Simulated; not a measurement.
Computed with an electronic-structure code, DFT PBE, scalar-relativistic, plane waves, PAW. All cells share a 420 eV cutoff and Γ-centred k meshes spaced about 0.3 Å⁻¹ or finer (0.25 for metals, 2π included). No spin polarisation in the final relaxations.

These are static total energies at zero pressure. All come from trial cells, and lower structures may exist.

Task: Order these relaxed structures of Na4ICl3 by energy, lowest first, with the energy over the lowest of them.
A.

```xyz
8
Lattice="4.1961 -5.9221 0.0000 4.1961 5.9221 0.0000 0.0000 0.0000 4.1993" Properties=species:S:1:pos:R:3 pbc="T T T"
Na    4.1961    3.0790    0.0000
Na    4.1961   -3.0790    0.0000
Na    6.4680    0.0000    2.0996
Na    1.9243    0.0000    2.0996
I     4.1961    0.0000    0.0000
Cl    2.0981   -2.9611    2.0996
Cl    2.0981    2.9611    2.0996
Cl    0.0000    0.0000    0.0000
```

B.

```xyz
8
Lattice="-3.2646 3.2646 6.3401 3.2646 -3.2646 6.3401 3.2646 3.2646 -6.3401" Properties=species:S:1:pos:R:3 pbc="T T T"
Na   -1.4785    1.4785    4.6212
Na    1.4785    1.4785    8.0590
Na    1.7861    1.7861    1.7189
Na    1.4785   -1.4785    4.6212
I     0.0000    0.0000    0.0000
Cl    0.0000    3.2646    3.1700
Cl    0.0000    0.0000    6.3401
Cl    3.2646    0.0000    3.1700
```

Result: A (0 meV/atom), B (37 meV/atom). Forms: A I and Cl ordered on rock salt sites, Cmmm; B I and Cl ordered on zinc blende sites, I-42m. Counting Cl or I atoms around Na (for each partner element, those within 1.25 times its shortest distance or 1.15 times the sum of covalent radii, where it is the nearest in units of that sum or under 1.3): A has Na 6; B has Na 4.

Spin–orbit coupling, which can matter for I, is left out. With atoms moved at random, Cmmm came back. Without a clear test, and held by symmetry: I-42m. Some structure types and database cells were kept out of the candidates from the start, so a known form may be missing.

Cost: 4 of the runs behind this (PBE cell relaxation; inputs of 8 atoms) needed 41 s to 5.4 min of wall time each, on one thread of AMD EPYC (Zen 3). Launch command: `dft run input.yaml --threads 1 --pin off --max-ram 2560MiB --backend cpu --events-out ev --progress --plain --runs-dir out`. The hosts were shared, and the program was a development build.
